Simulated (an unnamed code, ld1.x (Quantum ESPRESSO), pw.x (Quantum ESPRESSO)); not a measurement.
# boron: does the TM potential hold in the solid?

B, norm-conserving Troullier–Martins (Kleinman–Bylander form), made with ld1.x (Quantum ESPRESSO) 7.5 (PBE, scalar-relativistic). Core [He], reference 2s2 2p1. Waves: 2s (bound): rc 1.20 bohr; 2p (bound): rc 2.95 bohr; 3d channel at -0.15 Ry: rc 2.75 bohr. Local part: the d channel. Core correction: a·sin(br)/r model core, default radius (core density twice the valence density).

Atomic tests: cutoffs needed: 21 Ry and 55 Ry (the cutoffs (Ry, on a coarse ladder) from which the occupation-weighted sum of valence levels, in a spherical-Bessel basis at the reference potential, stays within 10 and 1 mRy of its value at 400 Ry); ghost test: no extra level below or beside the all-electron valence levels (s, p, d, f tested) (spherical-Bessel basis up to 400 Ry, 20 bohr box); largest excitation error: +275 meV (all-electron minus pseudo) for 2s1 2p0, out of 7 test configurations.

Crystal test: diamond B in pw.x 7.5, no spin, 11³ k-points, Fermi–Dirac smearing 0.01 Ry, cutoffs 70/280 Ry. The reference is all-electron LAPW (unnamed code) with the same functional, mesh and smearing; V0 and B0 come from Birch–Murnaghan fits to the pressures at five volumes. Errors are pseudo minus all-electron; Δ is the rms difference of the E(V) curves that follow from these fits, minima aligned, over ±6 % about the mean V0. Mesh and smearing are coarse, so the numbers serve the comparison and aren't converged zero-temperature values; the lattice is a test structure that the element need not adopt.

| V (Å³/atom) | P all-electron (GPa) | P pseudo (GPa) |
| --- | --- | --- |
| 7.899 | 10.02 | -14.95 |
| 8.107 | 4.78 | -17.90 |
| 8.315 | 0.11 | -20.50 |
| 8.523 | -4.05 | -22.83 |
| 8.731 | -7.77 | -24.85 |

All-electron: a0 = 4.053 Å (V0 = 8.32 Å³/atom), B0 = 175.9 GPa.

Pseudopotential: mean pressure error (GPa): -20.82. The pressure does not cross zero within the volumes sampled, so no fit is given. The largest radius (2.95 bohr) exceeds half the bond length (1.66 bohr), so the spheres overlap, which is one possible source of error among others. This is a poor potential for the solid.

Question: At the middle volume, how do free energy and pressure move when the wave cutoff is lowered (ecutrho kept at four times it)?

Answer:

```tsv
cutoff (Ry)	shift of F (meV/atom)	shift of P (GPa)
32	+26.7	+1.04
42	+24.6	-0.69
56	+4.0	-0.08
```

The run at the middle volume (56 k-points, 7 iterations) took about 4.3 s on one core of a shared host (Neoverse-V2, 192 threads, 742 GiB, load 23).
